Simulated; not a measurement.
Structure optimisation: calcium, beta-Sn type

These are results of an electronic-structure code, DFT, r2SCAN, plane waves (500 eV) with PAW, scalar-relativistic, not measurements. (PAW data from PBE, frozen cores regenerated.)

k-point mesh 10×10×7, Fermi-Dirac smearing 0.1 eV, no spin polarisation. Cell and atoms relax.

Starting structure:

```yaml
crystal:
  lattice:
    - [-3.4747458143, 3.4747458143, 1.8972112146]
    - [3.4747458143, -3.4747458143, 1.8972112146]
    - [3.4747458143, 3.4747458143, -1.8972112146]
  atoms:
    - { symbol: Ca, position: [0.0, 0.0, 0.0] }
    - { symbol: Ca, position: [0.75, 0.25, 0.5] }
hamiltonian:
  xc: r2scan
  pseudopotentials:
    kind: paw
    paw:
      Ca: "pseudopotentials/Ca.paw"
basis:
  ecutwfc: 500
  fft_grid_basis: typed
kpoints:
  mp_grid: { grid: [10, 10, 7], shift: [0, 0, 0] }
magnetization:
  spin_polarized: false
scf:
  occupations: { method: fermi_dirac, width: 0.1 }
relax:
  max_steps: 60
  f_tol: 0.01
  cell: {}
```

Problem. The pressure at the start is -0.8 GPa. By how much does the volume change?

Solution. From 45.81 to 43.47 Å³ per atom, -5.1 %. The final cell has a = 3.936 Å, c = 6.474 Å (c/a = 1.645).

The cell has left the beta-Sn structure type; it ends in P6_3/mmc.

Problem. How much energy does the relaxation gain?

Solution. 257.5 meV per atom.

Path of the relaxation (the plane waves are chosen anew near the end, which can shift the energy a little):

```csv
step,E − E(final) (meV/atom),V (Å³/atom),P (GPa),max force (eV/Å)
0,257.46,45.813,-0.77,0.000
1,253.00,44.725,-0.50,0.000
2,250.11,42.884,0.04,0.001
3,250.10,43.005,0.00,0.002
4,250.07,43.189,-0.06,0.010
5,248.18,44.557,-0.45,0.045
6,231.39,45.492,-0.70,0.016
7,194.81,45.530,-0.72,0.048
8,143.36,45.132,-0.63,0.067
9,90.33,44.510,-0.47,0.077
10,49.20,42.509,0.28,0.028
11,29.82,42.946,0.08,0.019
12,20.08,43.036,0.02,0.018
13,13.10,42.659,0.14,0.015
14,10.79,42.909,0.03,0.005
15,10.61,42.960,0.00,0.002
16,10.59,42.916,0.01,0.000
17,3.05,42.916,0.23,0.001
18,0.57,43.249,0.09,0.013
19,0.06,43.417,0.01,0.002
20,0.05,43.465,-0.01,0.000
21,0.00,43.465,-0.01,0.000
```

The k-point mesh keeps fewer symmetry operations than the starting structure has, so the cell can leave it.

Time and hardware: the r2SCAN relaxation behind this (2 atoms in its input) needed 14 min on one thread of Intel Xeon Platinum 8259CL (Skylake/Cascade Lake). Launch command: `dft run input.yaml --threads 1 --pin off --max-ram 3584MiB --backend cpu --events-out ev --progress --plain --runs-dir out`. The host was shared with other jobs. The program was a development build.
